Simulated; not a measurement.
Level of theory: DFT PBE, scalar-relativistic, plane waves, PAW. Settings: cutoff 420 eV, Γ-centred meshes spaced at most about 0.3 Å⁻¹, and about 0.25 Å⁻¹ or finer for metals (2π included), Gaussian smearing. No spin polarisation.

Temperature and zero-point effects are left out.

Two relaxed structures of LuHf2O2:

A.

```yaml
crystal:
  lattice:
    - [3.42699, 0.00000, 0.00000]
    - [0.00000, 3.42699, 0.00000]
    - [0.00000, 0.00000, 7.87686]
  atoms:
    - { symbol: Lu, position: [0.00000, 0.00000, 0.00000] }
    - { symbol: Hf, position: [0.50000, 0.50000, 0.66928] }
    - { symbol: Hf, position: [0.50000, 0.50000, 0.33072] }
    - { symbol: O, position: [0.50000, 0.00000, 0.50000] }
    - { symbol: O, position: [0.00000, 0.50000, 0.50000] }
```

B.

```yaml
crystal:
  lattice:
    - [2.76176, -5.15708, 0.00000]
    - [2.76176, 5.15708, 0.00000]
    - [0.00000, 0.00000, 3.22192]
  atoms:
    - { symbol: Lu, position: [0.50000, 0.50000, 0.00000] }
    - { symbol: Hf, position: [0.83778, 0.16222, 0.50000] }
    - { symbol: Hf, position: [0.16222, 0.83778, 0.50000] }
    - { symbol: O, position: [0.77491, 0.77491, 0.50000] }
    - { symbol: O, position: [0.22509, 0.22509, 0.50000] }
```

Task: Which would you expect to be lower, and how large is the difference?

Result: B is lower, by 0.33 eV/atom. A has space group P4/mmm (No. 123), 18.5 Å³/atom and no gap on its mesh; B has space group Cmmm (No. 65), 18.4 Å³/atom and no gap. Counting O atoms around Hf and Lu (those within 1.25 times the shortest such distance or 1.15 times the sum of covalent radii; the shortest distance is added where it is long for a bond), A has Lu 8 from 4.3 Å, Hf 4 and B has Lu 4, Hf 2. In A, Lu is surrounded by 4 Lu at 3.43 Å and 8 Hf at 3.56 Å; Hf is surrounded by 4 O at 2.17 Å, 1 Hf at 2.67 Å, 4 Hf at 3.43 Å and 4 Lu at 3.56 Å; O has 4 Hf at 2.17 Å and 4 O at 2.42 Å. In B, Lu is surrounded by 4 O at 2.21 Å, 2 Lu at 3.22 Å, 8 Hf at 3.61 Å and 4 Hf at 3.84 Å; around Hf lie 2 O at 2.08 Å, 5 Hf at 3.22–3.35 Å, 4 Lu at 3.61 Å, 6 O at 3.80–3.84 Å and 2 Lu at 3.84 Å; around O lie 2 Hf at 2.08 Å, 2 Lu at 2.21 Å and 1 O at 2.49 Å. Both come from invented guesses.

Spin–orbit coupling, which can matter for Hf, is left out. In P4/mmm, Cmmm an odd number of electrons in the primitive cell allows no gap without spin; a larger cell or a magnetic state could open one. A magnetic state wasn't ruled out in cells without spin, among them P4/mmm, Cmmm. Cells relaxed within their symmetry can be saddle points.
